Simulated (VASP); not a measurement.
# KI (Fm-3m) in VASP: single point with r2SCAN

Aim: the single point of KI with r2SCAN.

All numbers are computed with VASP 6.6.1; they aren't measurements. Logs are shortened: lines on timing, memory, paths and dates and some standing lists are left out, and cuts for length are marked.

**The experiment to reproduce.**

From a printed reference work, monograph, for a bulk crystal of KI: band gap 6.32 eV.

The results are compared with them further down.

## 1. The cell of the first run

It takes space group Fm-3m (No. 225, cubic). The conventional cell has a = 7.066 Å, b = 7.066 Å, c = 7.066 Å, α = 90.00°, β = 90.00°, γ = 90.00°. K (site symmetry m-3m) has 6 I at 3.53 Å within 4.6 Å. I (site symmetry m-3m) has 6 K at 3.53 Å within 4.6 Å.

## 2. Single point, r2SCAN

The input, POSCAR:

```
KI
1.0
    0.0000000000      3.5327750000      3.5327750000
    3.5327750000      0.0000000000      3.5327750000
    3.5327750000      3.5327750000      0.0000000000
K I
1 1
Direct
    0.0000000000      0.0000000000      0.0000000000
    0.5000000000      0.5000000000      0.5000000000
```

The input, INCAR.step1:

```
SYSTEM = KI
PREC = Accurate ; ENCUT = 550
ISMEAR = 0 ; SIGMA = 0.1
LREAL = .FALSE. ; LASPH = .TRUE.
NELM = 120 ; NBANDS = 15
GGA = PE ; ALGO = Normal
EDIFF = 1E-5 ; LWAVE = .TRUE.
LCHARG = .FALSE. ; GGA_COMPAT = .FALSE.
```

The input, INCAR.step2:

```
SYSTEM = KI
PREC = Accurate ; ENCUT = 550
EDIFF = 1E-6 ; ISMEAR = 0
SIGMA = 0.1 ; LREAL = .FALSE.
LASPH = .TRUE. ; NELM = 120
ALGO = Normal ; ISIF = 2
LWAVE = .FALSE. ; LCHARG = .FALSE.
METAGGA = R2SCAN ; LMIXTAU = .TRUE.
NBANDS = 15 ; ISTART = 1
GGA_COMPAT = .FALSE.
```

The input, KPOINTS:

```
Automatic mesh
0
G
  4 4 4
  0 0 0
```

Potentials or basis: VASP PAW PBE potentials, release 64 (K_sv, I).

The run is started by

```console
cat potpaw_PBE.64/K_sv/POTCAR potpaw_PBE.64/I/POTCAR > POTCAR
cp INCAR.step1 INCAR
mpirun -np 1 vasp_std > vasp.out
cp INCAR.step2 INCAR
mpirun -np 1 vasp_std > vasp.out
```

OUTCAR:

```text
SYSTEM = KI
   PREC = Accurate
   ENCUT = 550
   EDIFF = 1E-6
   ISMEAR = 0
   LREAL = .FALSE.
   LASPH = .TRUE.
   NELM = 120
   ISIF = 2
   METAGGA = R2SCAN
   ISTART = 1

 ion  position               nearest neighbor table
   1  0.000  0.000  0.000-   2 3.53   2 3.53   2 3.53   2 3.53   2 3.53   2 3.53
   2  0.500  0.500  0.500-   1 3.53   1 3.53   1 3.53   1 3.53   1 3.53   1 3.53

  LATTYP: Found a face centered cubic cell.
 ALAT       =     7.0655500000

  Lattice vectors:

 A1 = (   0.0000000000,   3.5327750000,   3.5327750000)
 A2 = (   3.5327750000,   0.0000000000,   3.5327750000)
 A3 = (   3.5327750000,   3.5327750000,   0.0000000000)

Analysis of symmetry for initial positions (statically):
=====================================================================
 Subroutine PRICEL returns:
 Original cell was already a primitive cell.

 Routine SETGRP: Setting up the symmetry group for a
 face centered cubic supercell.

 Subroutine GETGRP returns: Found 48 space group operations
 (whereof 48 operations were pure point group operations)
 out of a pool of 48 trial point group operations.

The static configuration has the point symmetry O_h .

Analysis of symmetry for dynamics (positions and initial velocities):
=====================================================================
 Subroutine PRICEL returns:
 Original cell was already a primitive cell.

 Routine SETGRP: Setting up the symmetry group for a
 face centered cubic supercell.

 Subroutine GETGRP returns: Found 48 space group operations
 (whereof 48 operations were pure point group operations)
 out of a pool of 48 trial point group operations.

The dynamic configuration has the point symmetry O_h .

 Subroutine INISYM returns: Found 48 space group operations
 (whereof 48 operations are pure point group operations),
 and found     1 'primitive' translations

----------------------------------------------------------------------------------------

                                     Primitive cell

  volume of cell :      88.1816

  direct lattice vectors                    reciprocal lattice vectors
     0.000000000  3.532775000  3.532775000    -0.141531799  0.141531799  0.141531799
     3.532775000  0.000000000  3.532775000     0.141531799 -0.141531799  0.141531799
     3.532775000  3.532775000  0.000000000     0.141531799  0.141531799 -0.141531799

  length of vectors
     4.996098318  4.996098318  4.996098318     0.245140266  0.245140266  0.245140266

  position of ions in fractional coordinates (direct lattice)
     0.000000000  0.000000000  0.000000000
     0.500000000  0.500000000  0.500000000

  ion indices of the primitive-cell ions
   primitive index   ion index
                 1           1
                 2           2

----------------------------------------------------------------------------------------

 KPOINTS: Automatic mesh

Automatic generation of k-mesh.
 Grid dimensions read from file:
 generate k-points for:    4    4    4

 Generating k-lattice:

  Cartesian coordinates                     Fractional coordinates (reciprocal lattice)
    -0.035382950  0.035382950  0.035382950     0.250000000  0.000000000  0.000000000
     0.035382950 -0.035382950  0.035382950     0.000000000  0.250000000  0.000000000
     0.035382950  0.035382950 -0.035382950     0.000000000  0.000000000  0.250000000

  Length of vectors
     0.061285067  0.061285067  0.061285067

  Shift w.r.t. Gamma in fractional coordinates (k-lattice)
     0.000000000  0.000000000  0.000000000

 Subroutine IBZKPT returns following result:
 ===========================================

 Found      8 irreducible k-points:

 Following reciprocal coordinates:
            Coordinates               Weight
  0.000000  0.000000  0.000000      1.000000
  0.250000  0.000000  0.000000      8.000000
  0.500000  0.000000  0.000000      4.000000
  0.250000  0.250000  0.000000      6.000000
  0.500000  0.250000  0.000000     24.000000
 -0.250000  0.250000  0.000000     12.000000
  0.500000  0.500000  0.000000      3.000000
 -0.250000  0.500000  0.250000      6.000000
   k-points           NKPTS =      8   k-points in BZ     NKDIM =      8   number of bands    NBANDS=     15
   number of dos      NEDOS =    301   number of ions     NIONS =      2
   total plane-waves  NPLWV =  64000
   dimension x,y,z NGX =    40 NGY =   40 NGZ =   40
   dimension x,y,z NGXF=    80 NGYF=   80 NGZF=   80
   ions per type =               1   1
   NGX,Y,Z   is equivalent  to a cutoff of  13.31, 13.31, 13.31 a.u.
   NGXF,Y,Z  is equivalent  to a cutoff of  26.62, 26.62, 26.62 a.u.
 SYSTEM =  KI
   PREC   = accura    normal or accurate (medium, high low for compatibility)
   ISTART =      1    job   : 0-new  1-cont  2-samecut
   ICHARG =      0    charge: 1-file 2-atom 10-const
   ISPIN  =      1    spin polarized calculation?
   LNONCOLLINEAR =      F non collinear calculations
   LSORBIT =      F    spin-orbit coupling
   LASPH  =      T    aspherical Exc in radial PAW
   ENCUT  =  550.0 eV  40.42 Ry    6.36 a.u.   9.55  9.55  9.55*2*pi/ulx,y,z
   NELM   =    120;   NELMIN=  2; NELMDL=  0     # of ELM steps
   EDIFF  = 0.1E-05   stopping-criterion for ELM
   LREAL  =      F    real-space projection
   EDIFFG = 0.1E-04   stopping-criterion for IOM
   NSW    =      0    number of steps for IOM
   IBRION =     -1    ionic relax: 0-MD 1-quasi-New 2-CG
   NFREE  =      0    steps in history (QN), initial steepest desc. (CG)
   ISIF   =      2    stress and relaxation
   ISYM   =      2    0-nonsym 1-usesym 2-fastsym
   POTIM  = 0.5000    time-step for ionic-motion
   TEBEG  =    0.0;   TEEND  =   0.0 temperature during run
   PSTRESS=    0.0 pullay stress
   NELECT =      16.0000    total number of electrons
   NUPDOWN=      -1.0000    fix difference up-down
   EMIN   =  10.00;   EMAX   =-10.00  energy-range for DOS
   EFERMI =   0.00;   METHOD = LEGACY
   ISMEAR =     0;   SIGMA  =   0.10  broadening in eV -4-tet -1-fermi 0-gaus
   EFERMI_NEDOS =   21; number of points for ismear=-14 and -15
   IALGO  =     38    algorithm
   IMIX   =      4    mixing-type and parameters
     AMIX     =   0.40;   BMIX     =  1.00
     AMIX_MAG =   1.60;   BMIX_MAG =  1.00
  volume/ion in A,a.u.               =      44.09       297.54
  Fermi-wavevector in a.u.,A,eV,Ry     =   0.926806  1.751409 11.686988  0.858969
  Thomas-Fermi vector in A             =   2.052808
   LORBIT       =      0    0 simple, 1 ext, 2 COOP (PROOUT), +10 PAW based schemes
   METAGGA = R2SCAN    functional components
   LHFCALC =     F    Hartree Fock is set to
   AEXX    =    0.0000 exact exchange contribution
   IVDW    =     0    specifies the selected vdW correction
   LEPSILON=     F    determine dielectric tensor
   LRPA    =     F    only Hartree local field effects (RPA)
 non-spin polarized calculation
 Gauss-broadening in eV      SIGMA  =   0.10
  energy-cutoff  :      550.00
  volume of cell :       88.18
 maximum number of plane-waves:      2637
 NGX is ok and might be reduce to    40

 number of electron      15.9999999 magnetization

 Free energy of the ion-electron system (eV)
  ---------------------------------------------------
  ext. energy  EPLUGINS =         0.00000000
  ---------------------------------------------------
  free energy    TOTEN  =       -33.98360809 eV

  energy without entropy =      -33.98360809  energy(sigma->0) =      -33.98360809

 E-fermi :  -0.3007     XC(G=0):  -7.5174

 val. band max:       -0.7543593571   @ k =   0.0000   0.0000   0.0000
 cond. band min:       3.8531136156   @ k =   0.0000   0.0000   0.0000
 fundamental gap:      4.6074729727
 Fermi energy:        -0.3006732863

 k-point     1 :       0.0000    0.0000    0.0000
  band No.  band energies     occupation
      1     -30.4140      2.00000
      2     -13.1294      2.00000
      3     -13.1294      2.00000
      4     -13.1294      2.00000
      5     -11.5669      2.00000
      6      -0.7544      2.00000
      7      -0.7544      2.00000
      8      -0.7544      2.00000
      9       3.8531      0.00000
     10       6.2935      0.00000
     11       6.2935      0.00000
     12       6.2935      0.00000
     13       7.1444      0.00000
     14       7.1444      0.00000
     15       9.5121      0.00000

 k-point     2 :       0.2500    0.0000    0.0000
  band No.  band energies     occupation
      1     -30.4130      2.00000
      2     -13.2088      2.00000
      3     -13.1303      2.00000
      4     -13.1303      2.00000
      5     -11.4175      2.00000
      6      -1.5035      2.00000
      7      -0.9297      2.00000
      8      -0.9297      2.00000
      9       4.9074      0.00000
     10       6.3652      0.00000
     11       6.9354      0.00000
     12       6.9354      0.00000
     13       7.8623      0.00000
     14       7.8623      0.00000
     15      10.3589      0.00000

 k-point     3 :       0.5000    0.0000    0.0000
  band No.  band energies     occupation
      1     -30.4120      2.00000
      2     -13.2779      2.00000
      3     -13.1313      2.00000
      4     -13.1312      2.00000
      5     -11.2756      2.00000
      6      -2.0740      2.00000
      7      -1.0898      2.00000
      8      -1.0898      2.00000
      9       5.2682      0.00000
     10       7.5809      0.00000
     11       8.0117      0.00000
     12       8.0118      0.00000
     13       8.6691      0.00000
     14       8.6691      0.00000
     15       9.5052      0.00000
[... 55 lines left out ...]
 k-point     7 :       0.5000    0.5000    0.0000
  band No.  band energies     occupation
      1     -30.4113      2.00000
      2     -13.1735      2.00000
      3     -13.1473      2.00000
      4     -13.1473      2.00000
      5     -11.4119      2.00000
      6      -1.7737      2.00000
      7      -1.1287      2.00000
      8      -1.1287      2.00000
      9       4.6183      0.00000
     10       5.7418      0.00000
     11       8.0790      0.00000
     12       8.6930      0.00000
     13       8.7935      0.00000
     14       9.5958      0.00000
     15       9.5958      0.00000

 k-point     8 :      -0.2500    0.5000    0.2500
  band No.  band energies     occupation
      1     -30.4113      2.00000
      2     -13.1802      2.00000
      3     -13.1603      2.00000
      4     -13.1603      2.00000
      5     -11.3517      2.00000
      6      -1.4956      2.00000
      7      -1.4956      2.00000
      8      -1.3494      2.00000
      9       6.2144      0.00000
     10       6.2144      0.00000
     11       6.6254      0.00000
     12       8.2324      0.00000
     13       8.8131      0.00000
     14       9.6354      0.00000
     15      10.1473      0.00000

------------------------ aborting loop because EDIFF is reached ----------------------------------------

  FORCE on cell =-STRESS in cart. coord.  units (eV):
  Direction    XX          YY          ZZ          XY          YZ          ZX
  --------------------------------------------------------------------------------------
  -------------------------------------------------------------------------------------
  Total        0.0860197      0.0860197      0.0860197     -0.0000000      0.0000000     -0.0000000
  in kB        1.5628984      1.5628984      1.5628984     -0.0000000      0.0000000     -0.0000000
  external PRESSURE =       1.5628984 kB  Pullay stress =       0.0000000 kB

 VOLUME and BASIS-vectors are now :
 -----------------------------------------------------------------------------
  energy-cutoff  :      550.00
  volume of cell :       88.18
      direct lattice vectors                 reciprocal lattice vectors
     0.000000000  3.532775000  3.532775000    -0.141531799  0.141531799  0.141531799
     3.532775000  0.000000000  3.532775000     0.141531799 -0.141531799  0.141531799
     3.532775000  3.532775000  0.000000000     0.141531799  0.141531799 -0.141531799

 POSITION                                       TOTAL-FORCE (eV/Angst)
 -----------------------------------------------------------------------------------
      0.00000      0.00000      0.00000         0.000000     -0.000000     -0.000000
      3.53277      3.53277      3.53277        -0.000000      0.000000      0.000000
 -----------------------------------------------------------------------------------
    total drift:                                0.000000     -0.000000     -0.000000

  FREE ENERGIE OF THE ION-ELECTRON SYSTEM (eV)
  ---------------------------------------------------
  free  energy   TOTEN  =       -33.9836080879 eV

  energy  without entropy=      -33.9836080879  energy(sigma->0) =      -33.98360809
```

It used 110 s of CPU time on 1 thread of Intel Xeon 8481C, with other jobs on the host.

Results:

| Property | Result |
| --- | --- |
| Free energy | -33.9836 eV |
| Pressure | 0.2 GPa |
| Band gap on the k mesh | 4.61 eV |

Caveat: the PAW data sets were made with another functional, which shifts forces and pressure a little; spin-orbit coupling is left out, which moves the levels of the heavy elements.

## 3. Against experiment

Step 2. Against the measured gap of KI, 6.32 eV (a printed reference work, monograph), the calculated 4.61 eV is off by -1.71 eV. Spin-orbit coupling on I is left out. The value is that of r2SCAN, without temperature or zero-point motion.
